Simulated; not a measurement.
The elements of this relaxed trial crystal are hidden behind letters.

```
lattice vectors (Å)
   7.1526    0.0000    0.0000
   0.0000    7.1526    0.0000
   0.0000    0.0000    3.4702
fractional positions
X 0.3423 0.1577 0.5000
X 0.6577 0.8423 0.5000
X 0.8423 0.3423 0.5000
X 0.1577 0.6577 0.5000
X 0.0000 0.0000 0.0000
X 0.5000 0.5000 0.0000
Z 0.1486 0.3514 0.0000
Z 0.8514 0.6486 0.0000
Z 0.3514 0.8514 0.0000
Z 0.6486 0.1486 0.0000
```

Method: DFT PBE, scalar-relativistic, plane waves, PAW. The final run on the 10-atom cell used 420 eV, a Γ-centred 6×6×10 mesh, 0.10 eV smearing and no spin polarisation.

```
Space group                                : P4/mbm (No. 127)
Conventional cell                          : a = 7.153 Å, c = 3.470 Å
Volume per atom                            : 17.75 Å³
Density                                    : 6.32 g/cm³
Formation energy                           : −1.18 eV/atom
Gap on the 6×6×10 mesh of the 10-atom cell : 0 eV (a metal)
```

Energies are uncorrected and count from the elements' standard states at the same level.

Question: X is a d-block element of period 5 and Z is a p-block element of period 3. Which elements are they?

Answer: X = Zr, Z = S, so the formula is Zr3S2. Density times volume gives a mean mass of 6.32 × 17.75/1.6605 = 67.6 u per atom, and this set has 67.6 u. Zr on a site of symmetry m2m has 2 S at 2.62 Å, 4 S at 2.80 Å and 5 Zr at 3.19–3.21 Å; around Zr on a site of symmetry 4/m lie 4 S at 2.73 Å, 8 Zr at 3.21 Å and 2 Zr at 3.47 Å; around S lie 8 Zr at 2.62–2.80 Å and 1 S at 3.01 Å. Other sets within the hints have nearly the same mass, so mass alone doesn't settle it; this one was computed.

A later test with randomly moved atoms came back to the same energy, though modes that don't fit the test's cell weren't probed. Another cell of the same search, in I4/mmm, lies 73 meV/atom lower, so this cell isn't the stable form at this level.

Wall times, where recorded: PBE single point (10 atoms), 32 s; PBE cell relaxation (3 runs, 5 to 10 atoms), 26 s to 1.7 min each. They ran on one thread of Intel Xeon 6975P-C (Granite Rapids). Launch command: `dft run input.yaml --threads 1 --pin off --max-ram 2560MiB --backend cpu --events-out ev --progress --plain --runs-dir out`. This isn't a like-for-like benchmark. The hosts were shared, and the program was a development build.
